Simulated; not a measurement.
An ordered 8-atom cell of YIn3N4 on the wurtzite lattice (Cm), relaxed with r2SCAN. It is monoclinic, Cm (No. 8); a = 13.047 Å, b = 3.624 Å, c = 6.253 Å, β = 118.6° in the conventional setting, 16.22 Å³ an atom. Around In lie 4 N at 2.17–2.21 Å; around In lie 4 N at 2.14–2.21 Å; around N lie 3 In at 2.17 Å and 1 Y at 2.25 Å; around N lie 4 In at 2.20–2.21 Å; around In lie 4 N at 2.16–2.20 Å; around Y lie 4 N at 2.21–2.26 Å; around N lie 2 In at 2.14–2.16 Å and 2 Y at 2.21 Å; around N lie 3 In at 2.17–2.18 Å and 1 Y at 2.26 Å.

```
In N Y
1.0
     6.52765   -1.81178   -0.07965
     6.52765    1.81178   -0.07965
    -2.93168    0.00000    5.52282
In N Y
3 4 1
Cartesian
  -0.9828 0.0000 1.8117
  0.6078 0.0000 5.0178
  4.1149 0.0000 4.5593
  10.1683 0.0000 0.6089
  -1.3507 0.0000 3.9880
  2.1905 0.0000 3.5741
  6.6156 0.0000 1.1672
  8.6064 0.0000 2.2273
```

The questions ask for values computed with a plane-wave code on this geometry. Note: simulated data, non-magnetic, for a generated structure that need not be the stable one.

Problem. Is there a gap with PBE, and of what kind?

Solution. PBE gives an indirect gap of 0.38 eV, from M₂ to Γ; the least direct gap is 0.50 eV at Γ.

Problem. Estimate the gap with r2SCAN on 8×8×6.

Solution. With r2SCAN the valence top lies at k = (-0.010, 0.005, -1/2) and the conduction bottom at Γ, 0.67 eV higher; the smallest vertical gap, at Γ, is 0.78 eV. The gap differs by +0.29 eV from PBE's.

Problem. What does HSE06 give for the gap (4×4×4 mesh)?

Solution. The HSE06 gap is indirect, 1.31 eV (M₂ to Γ), below the direct gap of 1.39 eV at Γ. The gap differs by +0.93 eV from PBE's.

Problem. How does the gap change from PBE to PBE0 (4×4×4)?

Solution. PBE0 gives an indirect gap of 1.95 eV, from M₂ to Γ; the least direct gap is 2.02 eV at Γ. The gap differs by +1.57 eV from PBE's.

Problem. How strongly does the crystal screen a field with clamped ions (r2SCAN)?

Solution. The clamped-ion dielectric constant comes out as a tensor with principal values 7.09, 7.35, 7.43. Born charges, averaged over directions: In +2.91 to +2.94, N -2.96 to -2.91, Y +2.98 e. The program notes that the ground state's band table doesn't vouch for all the bands that the response reads.

Spin-orbit coupling is left out, which matters wherever the heavy atoms make up the band edges.

Where an edge lies off the special points, it is a point of the mesh or the k point where a search put PBE's edge or least direct gap, reused for the other functionals, whose own edges may lie a little apart; PBE's own value is read along its path and can be a few hundredths of an eV high.

Coordinates of k points refer to the reciprocal vectors of the primitive cell of the runs.

The meshes of the hybrids are coarse, so their gaps aren't converged to the digits shown.

Run times: 7 timed runs behind this (inputs of 8 atoms) needed 31 s to 2.8 min of wall time each (median 54 s), on 2 threads of AMD EPYC 7R13 (Zen 3), plus one NVIDIA H100 GPU for 3 of the runs. Among them: PBE band structure, 31 s on 2 threads; r2SCAN single point, 51 s on 2 threads; PBE0 single point, 52 s on one NVIDIA H100 GPU, with 2 threads; HSE06 single point, 54 s on one NVIDIA H100 GPU, with 2 threads; PBE relaxation, 97 s on 2 threads; r2SCAN relaxation, 1.8 min on 2 threads. The times give a sense of scale, and aren't a controlled comparison. The hosts were shared, so the times are rough. The program was a development build.
